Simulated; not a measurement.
## Mg2SO (ordering on wurtzite) by several functionals

All numbers come from a plane-wave code. Simulation only: spin-unpolarised, and no claim that this is the phase found in nature.

Mg2SO as one 4-atom ordering (P3m1) on the wurtzite lattice, relaxed with r2SCAN. The symmetry is P3m1 (No. 156, trigonal); a = 3.627 Å, c = 5.923 Å in the conventional setting, 16.87 Å³ an atom. O has 4 Mg at 1.95–2.15 Å; S has 4 Mg at 2.33–2.45 Å; Mg has 1 O at 1.95 Å and 3 S at 2.33 Å; Mg has 3 O at 2.15 Å and 1 S at 2.45 Å.

```
O S Mg
1.0
     3.62717    0.00000    0.00000
    -1.81359    3.14122    0.00000
     0.00000    0.00000    5.92297
O S Mg
1 1 2
Direct
  0.66667 0.33333 0.99986
  0.33333 0.66667 0.49662
  0.66667 0.33333 0.67017
  0.33333 0.66667 0.08335
```

Relaxed lattice by functional, symmetry kept:

| functional | k mesh | a (Å) | c (Å) | volume (Å³/atom) |
| --- | --- | --- | --- | --- |
| PBE | 12×12×4 | 3.654 | 5.976 | 17.27 |
| r2SCAN | 12×12×4 | 3.627 | 5.923 | 16.87 |

Band edges at fixed r2SCAN geometry:

| level | k mesh | gap (eV) | kind | edges | least direct gap (eV) | rough cost |
| --- | --- | --- | --- | --- | --- | --- |
| PBE | 12×12×4 | 1.60 | direct | Γ | 1.60 | 15 core-seconds |
| r2SCAN | 12×12×4 | 2.15 | direct | Γ | 2.15 | 26 core-seconds |
| HSE06 | 6×6×4 | 2.66 | direct | Γ | 2.66 | 2.2 core-minutes |
| PBE0 | 6×6×4 | 3.35 | direct | Γ | 3.35 | 2.2 core-minutes |
| G0W0@PBE (201 empty bands, 120 eV, 6×6×2) | 6×6×2 | 3.23 | – | Γ (mesh) | – | 5 core-minutes |

PBE: smearing of 0.02 eV; the others have fixed occupations.
Wave cutoffs: 420 eV, 500 eV (r2SCAN).
The G0W0 gap is PBE's gap over the path plus the quasiparticle shift read on the mesh. G0W0 values are finite-basis, finite-mesh values.
Costs come from shared machines and give only the order; PBE's includes the band path.

With HSE06 the gap is 2.66 eV and direct, at Γ.

Taking G0W0@PBE (201 empty bands, 120 eV, 6×6×2), 3.23 eV, as the yardstick (a computed one, not at the basis limit), PBE0 comes nearest, +0.12 eV off, at about 5 times r2SCAN's cost; G0W0 itself took about 11 times r2SCAN's cost. The others: HSE06 -0.57, r2SCAN -1.08, PBE -1.63 eV. The yardstick's own error is a tenth of an eV or more. r2SCAN covers 52 % of the step from PBE to HSE06, while HSE06 needs about 5 times r2SCAN's cost (on a coarser mesh). All these functionals give a gap of the same kind, direct.

r2SCAN (ground state on 6×6×4): The electronic dielectric tensor ε∞ is 3.51 along x and y, 3.56 along z. Born charges, averaged over directions: O -2.04, S -1.72, Mg +1.68 to +2.08 e.

The meshes of the hybrids are coarse, so their gaps aren't converged to the digits shown.
